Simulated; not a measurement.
All numbers below come from DFT PBE, scalar-relativistic, plane waves, PAW. Settings: cutoff 420 eV, Γ-centred meshes spaced at most about 0.3 Å⁻¹, and about 0.25 Å⁻¹ or finer for metals (2π included), Gaussian smearing. No spin polarisation.

Each guess is relaxed in cell and atoms at zero pressure, on a coarse mesh first where it starts far from rest and then on a converged one. The steps can't lower the symmetry of the start, but it can rise. Energies are static (0 K, no zero-point motion).

Two unrelaxed guesses for Ta3H:

Guess 1.

```yaml
crystal:
  lattice:
    - [3.61742, 0.00000, 0.00000]
    - [-1.80871, 3.13278, 0.00000]
    - [0.00000, 0.00000, 5.74587]
  atoms:
    - { symbol: Ta, position: [0.33333, 0.66667, 0.00000] }
    - { symbol: Ta, position: [0.66667, 0.33333, 0.00000] }
    - { symbol: Ta, position: [0.00000, 0.00000, 0.50000] }
    - { symbol: H, position: [0.00000, 0.00000, 0.00000] }
```

Guess 2.

```yaml
crystal:
  lattice:
    - [0.00000, 3.38207, 3.38207]
    - [3.38207, 0.00000, 3.38207]
    - [3.38207, 3.38207, 0.00000]
  atoms:
    - { symbol: Ta, position: [0.25000, 0.25000, 0.25000] }
    - { symbol: Ta, position: [0.75000, 0.75000, 0.75000] }
    - { symbol: Ta, position: [0.50000, 0.50000, 0.50000] }
    - { symbol: H, position: [0.00000, 0.00000, 0.00000] }
```

Task: Do they relax into the same structure? If not, which is lower?

Result: No. Guess 1 ends lower, by 127 meV/atom. Guess 1: P6/mmm at 16.3 Å³/atom → P6/mmm at 15.5 Å³/atom; Guess 2: Fm-3m at 19.3 Å³/atom → Fm-3m (BiF3 (D0_3) type) at 16.1 Å³/atom. Counting Ta atoms around H (those within 1.25 times the shortest such distance or 1.15 times the sum of covalent radii, 1.27 where that leaves under three; a plus sign parts nearer from farther groups), the end of guess 1 has H 2 and the end of guess 2 has H 8+6. End of guess 1. Conventional cell: a = 4.610 Å, c = 3.365 Å. Around Ta on a site of symmetry -6m2 lie 3 H at 2.66 Å, 3 Ta at 2.66 Å, 6 Ta at 3.15 Å and 2 Ta at 3.36 Å; Ta on a site of symmetry 6/mmm is surrounded by 2 H at 1.68 Å, 12 Ta at 3.15 Å and 2 Ta at 3.36 Å; H is surrounded by 2 Ta at 1.68 Å and 6 Ta at 2.66 Å. End of guess 2. Conventional cell: a = 6.360 Å. Ta on a site of symmetry -43m has 4 H at 2.75 Å, 4 Ta at 2.75 Å and 6 Ta at 3.18 Å; Ta on a site of symmetry m-3m has 8 Ta at 2.75 Å and 6 H at 3.18 Å; H has 8 Ta at 2.75 Å and 6 Ta at 3.18 Å.

Ends held by symmetry can be saddle points. Neither end is the lowest form computed: that has space group P4/mmm (No. 123) and lies 0.43 eV/atom below the better end. Even the lowest of the cells shown lies +0.80 eV/atom against the elements. These runs have no spin–orbit coupling, which can matter for Ta. With hydrogen, zero-point motion can shift such differences by 10 meV/atom or more. Some types were kept out of the candidates beforehand, so the set may lack a known form.
